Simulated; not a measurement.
Structure: B2SbP, ordered on the zincblende lattice (I-42d) with 8 atoms a cell, at its r2SCAN minimum. Space group I-42d (No. 122), tetragonal; a = 4.899 Å, c = 9.664 Å in the conventional setting, 14.50 Å³ an atom. P is surrounded by 4 B at 1.98 Å; B is surrounded by 2 P at 1.98 Å and 2 Sb at 2.26 Å; Sb is surrounded by 4 B at 2.26 Å.

```cif
data_structure
_symmetry_space_group_name_H-M 'I-42d'
_symmetry_Int_Tables_number 122
_cell_length_a 4.8991
_cell_length_b 4.8991
_cell_length_c 9.6643
_cell_angle_alpha 90.000
_cell_angle_beta 90.000
_cell_angle_gamma 90.000
_cell_volume 231.96
loop_
_atom_site_label
_atom_site_type_symbol
_atom_site_symmetry_multiplicity
_atom_site_Wyckoff_symbol
_atom_site_fract_x
_atom_site_fract_y
_atom_site_fract_z
_atom_site_occupancy
P1 P 4 a 0.00000 0.50000 0.25000 1
B1 B 8 d 0.29934 0.75000 0.62500 1
Sb1 Sb 4 b 0.50000 0.00000 0.25000 1
```

The questions ask for values computed with an electronic-structure code on this geometry. (Calculated; non-magnetic; the phase may be known or hypothetical.)

**Question.** What gap does r2SCAN give, and where are the band edges?

**Answer.** r2SCAN gives an indirect gap of 1.08 eV, from Γ to Γ–M (0.33 of the way from Γ); the least direct gap is 1.13 eV at Γ.

**Question.** What does PBE give for the gap (8×8×8 mesh)?

**Answer.** With PBE the valence top lies at Γ and the conduction bottom at Γ–M (0.30 of the way from Γ), 0.93 eV higher; the smallest vertical gap, at Γ, is 0.99 eV. The gap differs by -0.15 eV from r2SCAN's.

**Question.** What does HSE06 give for the gap (4×4×4 mesh)?

**Answer.** With HSE06 the valence top lies at Γ and the conduction bottom at Γ–M (0.33 of the way from Γ), 1.54 eV higher; the smallest vertical gap, at Γ, is 1.60 eV. The gap differs by +0.46 eV from r2SCAN's.

**Question.** Estimate the gap with PBE0 on 4×4×4.

**Answer.** The PBE0 gap is indirect, 2.21 eV (Γ to Γ–M (0.33 of the way from Γ)), below the direct gap of 2.27 eV at Γ. The gap differs by +1.13 eV from r2SCAN's.

**Question.** How strongly does the crystal screen a field with clamped ions (r2SCAN)?

**Answer.** The clamped-ion dielectric constant comes out as 10.48 along x and y, 10.24 along z. Born charges, averaged over directions: P +0.59, B -0.88, Sb +1.17 e.

**Question.** What do these levels agree on?

**Answer.** r2SCAN covers 25 % of the step from PBE to HSE06, while HSE06 needs about 6 times r2SCAN's rough cost (on a coarser mesh). Among these functionals the gap stays indirect.

Where an edge lies off the special points, it is a point of the mesh or the k point where a search put PBE's edge or least direct gap, reused for the other functionals, whose own edges may lie a little apart.

Cost: 8 timed runs behind this (inputs of 8 atoms) needed 11 s to 3.2 min of wall time each (median 44 s), on 4 threads of Arm Neoverse V2. Among them: PBE band structure, 11 s; r2SCAN single point, 13 s; r2SCAN relaxation, 23 s; PBE relaxation, 43 s; PBE0 single point, 85 s; HSE06 single point, 87 s. Launch command: `dft run input.yaml --threads 4 --pin off --max-ram 6451MiB --backend cpu --events-out ev --progress --plain --runs-dir out`. This isn't a like-for-like benchmark. The hosts were shared with other jobs. The program was a development build.
